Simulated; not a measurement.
Space group Cmcm (No. 63). a = 3.970 Å, b = 11.078 Å, c = 11.361 Å, α = 90.00°, β = 90.00°, γ = 90.00°
| atom | site | symmetry | x | y | z |
| --- | --- | --- | --- | --- | --- |
| Sr | 4c | m2m | 0.5000 | 0.3087 | 0.2500 |
| Hf | 8f | m.. | 0.0000 | 0.1299 | 0.0639 |
| O | 8f | m.. | 0.5000 | 0.4549 | 0.1007 |
| O | 8f | m.. | 0.5000 | 0.1904 | 0.4460 |
| O | 4c | m2m | 0.5000 | 0.3187 | 0.7500 |

Equation of state of this SrHf2O5 structure (not necessarily the ground state), with shape and atoms relaxed at each volume where symmetry leaves them free. Theory: DFT PBE, scalar-relativistic, plane waves, PAW.

Cutoff 420 eV; k points 6×6×2 on the computed 16-atom cell (Γ-centred); Gaussian smearing, width 0.02 eV; no spin polarisation.

```tsv
V (Å³/atom)	E − E(largest V) (meV/atom)	P (GPa)	gap on mesh (eV)
13.740	63.83	22.65	4.83
14.208	8.16	15.64	4.78
14.677	-28.47	9.59	4.70
15.145	-48.75	4.41	4.61
15.613	-54.94	-0.01	4.52
16.082	-49.33	-3.76	4.44
16.550	-33.59	-6.92	4.35
17.175	0.00	-10.10	4.19
```

Question: Fit a third-order Birch–Murnaghan equation, E = E0 + (9V0B0/16)·[(x − 1)³B0' + (x − 1)²(6 − 4x)] with x = (V0/V)^(2/3), to E(V).

Answer: V0 = 15.61 Å³/atom, B0 = 134 GPa, B0' = 4.4.

Spin-orbit coupling is left out, which matters for the bands of heavy elements.

The cell was found from a proposed guess, not taken from experiment.

Of two of the runs behind this (PBE cell relaxation; inputs of 16 atoms), the shorter needed 31 s of wall time and the longer 1.8 min, on one thread of AMD EPYC 9R45 (Zen 5). Launch command: `dft run input.yaml --threads 1 --pin off --max-ram 2560MiB --backend cpu --events-out ev --progress --plain --runs-dir out`. The hosts were shared, and the program was a development build.
